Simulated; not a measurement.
The calculation used DFT PBE, scalar-relativistic, plane waves, PAW. Several structures of Sc₅Te were relaxed, and the powder pattern of one of them was computed from 10° to 70° in 2θ (λ = 1.5406 Å; lines under 1 % are left out).

Cu Kα1 powder pattern (kinematic, no thermal factors).
| 2θ (°) | relative intensity |
| --- | --- |
| 17.65 | 9 |
| 23.47 | 7 |
| 25.11 | 11 |
| 26.61 | 3 |
| 29.52 | 7 |
| 33.44 | 61 |
| 34.64 | 6 |
| 35.77 | 100 |
| 38.05 | 5 |
| 43.20 | 5 |
| 43.23 | 3 |
| 48.01 | 21 |
| 48.91 | 2 |
| 49.74 | 1 |
| 51.46 | 3 |
| 51.55 | 2 |
| 54.11 | 2 |
| 54.80 | 7 |
| 54.94 | 3 |
| 55.73 | 2 |
| 57.37 | 2 |
| 60.42 | 1 |
| 61.29 | 37 |
| 65.74 | 15 |
| 66.55 | 3 |

Problem. Which structure gives it?
A.

```
Sc Te
1.0
     5.87303    0.00000    0.00000
    -2.93652    5.08620    0.00000
     0.00000    0.00000    5.52444
Sc Te
5 1
Direct
  0.50000 0.00000 0.50000
  0.50000 0.50000 0.50000
  0.00000 0.50000 0.50000
  0.33333 0.66667 0.00000
  0.66667 0.33333 0.00000
  0.00000 0.00000 0.00000
```

B.

```
Sc Te
1.0
     3.51152    0.00000    0.00000
    -1.75576    3.04107    0.00000
     0.00000    0.00000   14.32612
Sc Te
5 1
Cartesian
  1.7558 1.0137 12.2303
  0.0000 0.0000 9.6601
  1.7558 1.0137 7.1631
  0.0000 0.0000 4.6660
  1.7558 1.0137 2.0958
  0.0000 0.0000 0.0000
```

C.

```
Sc Te
1.0
     3.78680    0.00000    0.00000
     0.00000    3.78680    0.00000
     0.00000    0.00000   10.04213
Sc Te
5 1
Direct
  0.50000 0.50000 0.33298
  0.50000 0.50000 0.66702
  0.00000 0.00000 0.15762
  0.00000 0.00000 0.84238
  0.00000 0.00000 0.50000
  0.50000 0.50000 0.00000
```

Solution. C. Its strongest line, at 2θ = 35.77°, has d = λ/(2 sin θ) = 2.508 Å and is the (1 0 3) reflection of the conventional P4/mmm cell with a = 3.787 Å, c = 10.042 Å. The others have their strongest lines at 34.6° (A); 35.0° (B).

The cells needn't be stable.
